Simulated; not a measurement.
An ordered 8-atom cell of B2SbAs on the zincblende lattice (Pmn2_1) at its r2SCAN geometry, run in a plane-wave code at 3 levels of theory. The cell comes from a prototype generator: it can be a known phase or a hypothetical one. Spin polarisation is off.

The r2SCAN input:
```yaml
crystal:
  lattice:
    - [3.5500224219, 0.0, 0.0]
    - [0.0, 7.1103780766, 0.0]
    - [0.0, 0.0, 5.0100091298]
  atoms:
    - { symbol: As, position: [0.0, 0.3832775692, -0.0042107673] }
    - { symbol: B, position: [0.5, 0.389685361, 0.2311684324] }
    - { symbol: As, position: [0.5, 0.6167224308, 0.4957892327] }
    - { symbol: B, position: [0.0, 0.610314639, 0.7311684324] }
    - { symbol: Sb, position: [0.0, 0.8677868754, 0.0023968016] }
    - { symbol: B, position: [0.5, 0.8596767517, 0.2706455335] }
    - { symbol: Sb, position: [0.5, 0.1322131246, 0.5023968016] }
    - { symbol: B, position: [0.0, 0.1403232483, 0.7706455335] }
kpoints:
  mp_grid: { grid: [8, 4, 6] }
  band_path:
    path:
      - [0.0, 0.0, 0.0]
      - [0.5, 0.0, 0.0]
      - [0.5, 0.5, 0.0]
      - [0.0, 0.5, 0.0]
      - [0.0, 0.0, 0.5]
      - [0.5, 0.0, 0.5]
      - [0.5, 0.5, 0.5]
      - [0.0, 0.5, 0.5]
      - [0.0, 0.0, 0.179688]
    npoints: 1
hamiltonian:
  xc: r2scan
scf:
  occupations: { method: fixed }
  n_extra_bands: 6
output:
  forces: true
  stress: true
  eigenvalues: true
  write_density: true
  write_potential: true
  elf: true
  volumetric_format: npy
```

Main results, then, where recorded, the levels near the gap in eV from the Fermi energy (columns number the bands from 0), one row a point of the path (Γ, X, S, Y, Z, U, R, T, Γ–Z (0.36)):
```
Crystal: 8 atoms, lattice volume = 126.463 Å³
Symmetry: 4 space group operations
Space group: Pmn21 (ITA 31)
```
```
Basis set: ecut = 500 eV, 3211 PW (Γ)
k-points: 60 of 192 (time reversal used)
SCF converged after 7 iterations
Free energy (F): -23352.435992 eV
Fermi energy:    10.918821 eV
--- Forces (eV/Å), atoms counted from 1 ---
  atom   1  As      0.00000      0.00050    -0.00157
  atom   2  B       0.00000    -0.00035      0.00283
  atom   3  As      0.00000    -0.00050    -0.00157
  atom   4  B       0.00000      0.00035      0.00283
  atom   5  Sb      0.00000      0.00022    -0.00365
  atom   6  B       0.00000      0.00128      0.00241
  atom   7  Sb      0.00000    -0.00022    -0.00365
  atom   8  B       0.00000    -0.00128      0.00241
--- Stress (GPa, compression-positive) ---
       -0.104700       0.000000       0.000000
        0.000000       0.044583       0.000000
        0.000000       0.000000       0.052632
  P = ⅓ Tr σ = -0.0025 GPa (-0.025 kbar)
```
```tsv
band_31	band_32	band_33	band_34	band_35	band_36	band_37	band_38
-2.299	-1.939	-0.242	-0.226	0.000	0.924	1.295	2.668
-4.265	-4.084	-4.084	-2.076	-2.076	1.027	1.027	1.503
-4.550	-3.984	-3.984	-3.777	-3.777	2.268	2.268	2.757
-3.257	-2.406	-2.276	-0.998	-0.166	1.340	2.086	3.035
-2.996	-1.834	-1.834	-1.636	-1.636	1.234	1.234	2.418
-5.233	-2.008	-2.008	-1.981	-1.981	2.165	2.165	4.279
-4.587	-3.361	-3.361	-2.984	-2.984	3.312	3.312	3.953
-2.985	-2.247	-2.247	-1.817	-1.817	2.339	2.339	3.396
-2.336	-1.887	-1.114	-0.894	-0.615	0.847	1.760	2.364
```

The r2SCAN gap is indirect, 0.85 eV (Γ to Γ–Z (0.36 of the way from Γ)), below the direct gap of 0.92 eV at Γ.

HSE06. Against the first input these blocks differ (the band path and keys that only write files left aside):
```yaml
kpoints:
  mp_grid: { grid: [4, 2, 4] }
hamiltonian:
  xc: hse06
```

```
Basis set: ecut = 420 eV, 2477 PW (Γ)
k-points: 18 of 32 (time reversal used)
Exchange kernel: α = 0.2500, screened, ω = 0.2079 Å⁻¹, Wigner–Seitz truncation, v(0) = 1028.0973 eV·Å³, q-mesh 4×2×4
hybrid outer 1: dexx = +1.939e-2 eV, tail = 1.33e-4 eV
hybrid outer 2: dexx = +1.305e-6 eV, tail = 4.38e-8 eV, Δε = 1.51e-3 eV, ΔF = 8.14e-4 eV/Å
hybrid SCF converged: 2 outer / 13 inner (+5 warm-up)
Free energy (F): -23314.690382 eV
Fermi energy:    10.629018 eV
--- Forces (eV/Å), atoms counted from 1 ---
  atom   1  As      0.00000    -0.02552    -0.00084
  atom   2  B       0.00000    -0.04335      0.00091
  atom   3  As      0.00000      0.02552    -0.00084
  atom   4  B       0.00000      0.04335      0.00091
  atom   5  Sb      0.00000      0.01936      0.01281
  atom   6  B       0.00000      0.04123    -0.01287
  atom   7  Sb      0.00000    -0.01936      0.01281
  atom   8  B       0.00000    -0.04123    -0.01287
--- Stress (GPa, compression-positive) ---
       -0.926794       0.000000       0.000000
        0.000000      -0.703207       0.000000
        0.000000       0.000000      -2.006433
  P = ⅓ Tr σ = -1.2121 GPa (-12.121 kbar)
```
```tsv
band_31	band_32	band_33	band_34	band_35	band_36	band_37	band_38
-2.355	-1.999	-0.251	-0.211	0.000	1.370	1.746	3.307
-4.407	-4.214	-4.214	-2.132	-2.132	1.447	1.447	1.921
-4.703	-4.105	-4.105	-3.888	-3.888	2.723	2.723	3.250
-3.374	-2.430	-2.297	-1.018	-0.164	1.830	2.556	3.603
-3.085	-1.860	-1.860	-1.687	-1.687	1.736	1.736	2.961
-5.437	-2.062	-2.062	-2.017	-2.017	2.722	2.722	4.854
-4.736	-3.450	-3.450	-3.059	-3.059	3.816	3.816	4.541
-3.042	-2.267	-2.267	-1.871	-1.871	2.885	2.885	3.901
-2.391	-1.946	-1.095	-0.898	-0.611	1.296	2.228	2.967
```

With HSE06 the valence top lies at Γ and the conduction bottom at Γ–Z (0.36 of the way from Γ), 1.30 eV higher; the smallest vertical gap, at Γ, is 1.37 eV. The mean pressure at these positions is -1.2 GPa, compression counted positive. The stress of a hybrid is loosely converged here.

PBE0. Against the first input these blocks differ (the band path and keys that only write files left aside):
```yaml
kpoints:
  mp_grid: { grid: [4, 2, 4] }
hamiltonian:
  xc: pbe0
```

```
Basis set: ecut = 420 eV, 2477 PW (Γ)
k-points: 18 of 32 (time reversal used)
hybrid outer 1: dexx = +2.811e-2 eV, tail = 1.69e-4 eV
hybrid outer 2: dexx = +3.842e-6 eV, tail = 7.32e-8 eV, Δε = 2.21e-3 eV, ΔF = 7.35e-3 eV/Å
hybrid outer 3: dexx = +1.433e-9 eV, tail = 6.51e-10 eV, Δε = 5.19e-5 eV, ΔF = 1.64e-4 eV/Å
hybrid SCF converged: 3 outer / 15 inner (+5 warm-up)
Free energy (F): -23313.239966 eV
Fermi energy:    10.295553 eV
--- Forces (eV/Å), atoms counted from 1 ---
  atom   1  As      0.00000    -0.02425      0.00008
  atom   2  B       0.00000    -0.04651      0.00275
  atom   3  As      0.00000      0.02425      0.00008
  atom   4  B       0.00000      0.04651      0.00275
  atom   5  Sb      0.00000      0.01796      0.01336
  atom   6  B       0.00000      0.04453    -0.01618
  atom   7  Sb      0.00000    -0.01796      0.01336
  atom   8  B       0.00000    -0.04453    -0.01618
--- Stress (GPa, compression-positive) ---
       -1.062347       0.000000       0.000000
        0.000000      -0.830335       0.000000
        0.000000       0.000000      -2.106810
  P = ⅓ Tr σ = -1.3332 GPa (-13.332 kbar)
```
```tsv
band_31	band_32	band_33	band_34	band_35	band_36	band_37	band_38
-2.390	-2.034	-0.253	-0.198	0.000	2.060	2.434	4.001
-4.452	-4.257	-4.257	-2.164	-2.164	2.123	2.123	2.596
-4.756	-4.150	-4.150	-3.932	-3.932	3.410	3.410	3.947
-3.424	-2.452	-2.324	-1.031	-0.172	2.521	3.246	4.288
-3.129	-1.879	-1.879	-1.717	-1.717	2.414	2.414	3.645
-5.510	-2.093	-2.093	-2.036	-2.036	3.405	3.405	5.562
-4.796	-3.491	-3.491	-3.097	-3.097	4.509	4.509	5.246
-3.074	-2.288	-2.288	-1.906	-1.906	3.577	3.577	4.596
-2.424	-1.980	-1.096	-0.908	-0.619	1.982	2.919	3.654
```

With PBE0 the valence top lies at Γ and the conduction bottom at Γ–Z (0.36 of the way from Γ), 1.98 eV higher; the smallest vertical gap, at Γ, is 2.06 eV. With the atoms held, the mean pressure is -1.3 GPa (compression positive). The stress of a hybrid is loosely converged here.

The hybrids run on coarser meshes, which limits their stresses and small splittings of levels.

Totals of different functionals can't be compared.

No spin-orbit coupling is included; it can move band edges with weight on the heavy atoms by tenths of an eV.

The meshes of the hybrids are coarse, so their gaps aren't converged to the digits shown.

Wall times with 8 atoms in the input: PBE band structure, 7.5 s; r2SCAN single point, 10 s; PBE relaxation, 23 s; r2SCAN relaxation, 32 s; HSE06 single point, 49 s; PBE0 single point, 53 s. They ran on 4 threads of Intel Xeon 6975P-C (Granite Rapids). Launch command: `dft run input.yaml --threads 4 --pin off --max-ram 6451MiB --backend cpu --events-out ev --progress --plain --runs-dir out`. Each time covers all that its run computed. The hosts were shared, and the program was a development build.
